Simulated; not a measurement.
The calculation used DFT PBE, scalar-relativistic, plane waves, PAW. Settings: cutoff 420 eV, Γ-centred meshes spaced at most about 0.3 Å⁻¹, and about 0.25 Å⁻¹ or finer for metals (2π included), Gaussian smearing. No spin polarisation.

All energies are static (0 K, no zero-point motion).

Task: Which of these relaxed structures of Sn3GeSe is the lowest in energy?
A.

Space group P6_3/mmc (No. 194). a = 4.714 Å, b = 4.714 Å, c = 16.954 Å, α = 90.00°, β = 90.00°, γ = 120.00°
```
atom  site  symmetry       x       y       z
  Sn    4f       3m. 0.6667  0.3333  0.5815
  Sn    2b      -6m2  0.0000  0.0000  0.7500
  Ge    2c      -6m2  0.6667  0.3333  0.7500
  Se    2a      -3m. 0.0000  0.0000  0.5000
```

B.

Space group R3m:H (No. 160). a = 6.550 Å, b = 6.550 Å, c = 13.850 Å, α = 90.00°, β = 90.00°, γ = 120.00°
```
atom  site  symmetry       x       y       z
  Sn    9b        .m  0.1776  0.8224  0.3111
  Ge    3a        3m  0.3333  0.6667  0.8385
  Se    3a        3m  0.3333  0.6667  0.1235
```

C.

Space group Pm-3m (No. 221). a = 5.410 Å, b = 5.410 Å, c = 5.410 Å, α = 90.00°, β = 90.00°, γ = 90.00°
```csv
atom,site,symmetry,x,y,z
Sn,3c,4/mm.m,0.0000,0.5000,0.5000
Ge,1b,m-3m,0.5000,0.5000,0.5000
Se,1a,m-3m,0.0000,0.0000,0.0000
```

D.

Space group Pm-3m (No. 221). a = 5.513 Å, b = 5.513 Å, c = 5.513 Å, α = 90.00°, β = 90.00°, γ = 90.00°
```tsv
atom	site	symmetry	x	y	z
Sn	3c	4/mm.m	0.5000	0.5000	0.0000
Ge	1a	m-3m	0.0000	0.0000	0.0000
Se	1b	m-3m	0.5000	0.5000	0.5000
```

Result: A. The next of these, B, lies 16 meV/atom higher. Forms: A P6_3/mmc; B R3m; C antiperovskite type, Pm-3m; D antiperovskite type, Pm-3m. Counting Ge or Sn atoms around Se (for each partner element, those within 1.25 times its shortest distance or 1.15 times the sum of covalent radii, where it is the nearest in units of that sum or under 1.3; the shortest distance is added where it is long for a bond): A has Se 6; B has Se 6; C has Se 12 from 3.8 Å; D has Se 6. All come from invented guesses. The lowest form computed isn't among them: it has space group P4mm (No. 99), 30.2 Å³/atom and lies 100 meV/atom below the best shown. Even the lowest of the cells shown lies +0.18 eV/atom against the elements.

The k mesh leaves some 4 meV/atom of noise in the energy of each metallic cell. Cells relaxed within their symmetry can be saddle points. Some types were kept out of the candidates beforehand, so the set may lack a known form.
